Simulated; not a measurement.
Method: DFT PBE, scalar-relativistic, plane waves, PAW. Cutoff 420 eV, Γ-centred meshes of about 0.25 Å⁻¹ or finer for metals and 0.3 Å⁻¹ for insulators (2π included), Gaussian smearing. No spin polarisation.

Temperature and zero-point effects are left out.

Compare these two cells of MgGe3N, each relaxed at this level.

A.

```
Mg Ge N
1.0
     3.46929    2.00299    2.14659
    -3.46929    2.00299    2.14659
     0.00000   -4.00599    2.14659
Mg Ge N
1 3 1
Direct
  0.92381 0.92381 0.92381
  0.84085 0.37469 0.37469
  0.37469 0.84085 0.37469
  0.37469 0.37469 0.84085
  0.61093 0.61093 0.61093
```

B.

```
Mg Ge N
1.0
     4.94082   -2.76182    0.00000
     4.94082    2.76182    0.00000
    -1.89165    0.00000    6.56930
Mg Ge N
2 6 2
Direct
  0.25751 0.25751 0.61965
  0.74249 0.74249 0.38035
  0.26043 0.73957 0.50000
  0.73957 0.26043 0.50000
  0.11871 0.11871 0.18562
  0.88129 0.88129 0.81439
  0.38765 0.38765 0.11035
  0.61235 0.61235 0.88965
  0.75270 0.24730 0.00000
  0.24730 0.75270 0.00000
```

Task: Which would you expect to be lower, and how large is the difference?

Result: A is lower, by 94 meV/atom. A has space group R3m (No. 160), 17.9 Å³/atom and no gap on its mesh; B has space group C2/m (No. 12), 17.9 Å³/atom and no gap. Even the lower one lies +0.16 eV/atom against the reference forms of the elements (uncorrected), so neither is stable at this level. In A, around Mg lie 1 N at 2.01 Å and 3 Ge at 2.77 Å; Ge is surrounded by 1 N at 1.94 Å and 1 Mg at 2.77 Å; around N lie 3 Ge at 1.94 Å and 1 Mg at 2.01 Å. In B, Mg has 8 Ge at 2.84–3.24 Å, 2 Mg at 3.19 Å, 2 N at 3.32 Å and 1 Ge at 3.48 Å; around Ge on a site of symmetry 2 lie 1 Ge at 2.65 Å, 2 Mg at 2.84 Å, 3 Ge at 2.88–2.91 Å, 2 Mg at 3.04 Å, 2 Ge at 3.08 Å and 2 N at 3.42 Å; around N lie 4 Ge at 2.01–2.05 Å, 2 N at 2.73–2.79 Å, 2 Mg at 3.32 Å and 2 Ge at 3.42 Å; 2 more sites not described. Both come from trial cells of a structure search, whose lowest cell (P3m1, 18.7 Å³/atom) lies 164 meV/atom below the lower of the two.

Cells relaxed within their symmetry can be saddle points. Some structure types and database cells were kept out of the candidates from the start, so a known form may be missing.

Time and hardware: 3 of the runs behind this (PBE cell relaxation; inputs of 5 to 10 atoms) took 45 s to 15 min of wall time each, on one thread of Intel Xeon at 2.5 GHz (Skylake/Cascade Lake). Launch command: `dft run input.yaml --threads 1 --pin off --max-ram 2560MiB --backend cpu --events-out ev --progress --plain --runs-dir out`. The hosts were shared, and the program was a development build.
